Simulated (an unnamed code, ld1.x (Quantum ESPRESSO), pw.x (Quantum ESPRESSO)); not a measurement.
**From atom to crystal: PAW potential for Mg**

magnesium, PAW, made with ld1.x (Quantum ESPRESSO) 7.5 (LDA (PW92), scalar-relativistic). Core [Ne], reference 3s2 3p0. Waves: 3s (bound): rcut 1.85, rcutus 2.55 bohr; 3s channel at 0.45 Ry: rcut 1.85, rcutus 2.55 bohr; 3p (bound, empty): rcut 1.90, rcutus 2.55 bohr; 3p channel at 0.25 Ry: rcut 1.90, rcutus 2.55 bohr; 3d channel at 0.45 Ry: rcut 1.85, rcutus 2.40 bohr. Local part: all-electron potential smoothed inside 2.10 bohr (lloc = -1). Core correction: Bessel-smoothed model core inside 1.55 bohr. Augmentation charge: PSQ, inside the norm-conserving radii.

Atomic tests: cutoffs needed: 6 Ry and 6 Ry (the cutoffs (Ry, on a coarse ladder) from which the occupation-weighted sum of valence levels, in a spherical-Bessel basis at the reference potential, stays within 10 and 1 mRy of its value at 400 Ry); ghost test: no extra level below or beside the all-electron valence levels (s, p, d, f tested) (spherical-Bessel basis up to 400 Ry, 20 bohr box); largest excitation error: -19 meV (all-electron minus pseudo) for 3s0 3p1, out of 5 test configurations.

Crystal test: diamond Mg in pw.x 7.5, no spin, 8³ k-points, Fermi–Dirac smearing 0.01 Ry, cutoffs 40/320 Ry. The reference is all-electron LAPW (unnamed code) with the same functional, mesh and smearing; V0 and B0 come from Birch–Murnaghan fits to the pressures at five volumes. Errors are pseudo minus all-electron; Δ is the rms difference of the E(V) curves that follow from these fits, minima aligned, over ±6 % about the mean V0. Mesh and smearing are coarse, so the numbers serve the comparison and aren't converged zero-temperature values; the lattice is a test structure that the element need not adopt.

All-electron: a0 = 6.700 Å (V0 = 37.60 Å³/atom), B0 = 12.5 GPa.

**Question.** How far does the potential miss the all-electron equation of state?

**Answer.** mean pressure error (GPa): +0.03; a0 (Å): 6.705; a0 error (%): +0.07; B0 error (%): +0.6; Δ (meV/atom): 0.2.

```csv
V (Å³/atom),P all-electron (GPa),P pseudo (GPa)
35.736,0.70,0.74
36.677,0.33,0.36
37.617,-0.01,0.02
38.557,-0.30,-0.27
39.498,-0.55,-0.53
```

**Question.** At the middle volume, how do free energy and pressure move when the wave cutoff is lowered (ecutrho held at 320 Ry)?

**Answer.**

```tsv
cutoff (Ry)	shift of F (meV/atom)	shift of P (GPa)
18	+0.2	-0.00
24	+0.1	-0.00
32	+0.0	-0.00
```

The run at the middle volume (29 k-points, 5 iterations) took about 7.5 s on one core of a shared host (Neoverse-V2, 48 threads, 185 GiB, load 41).
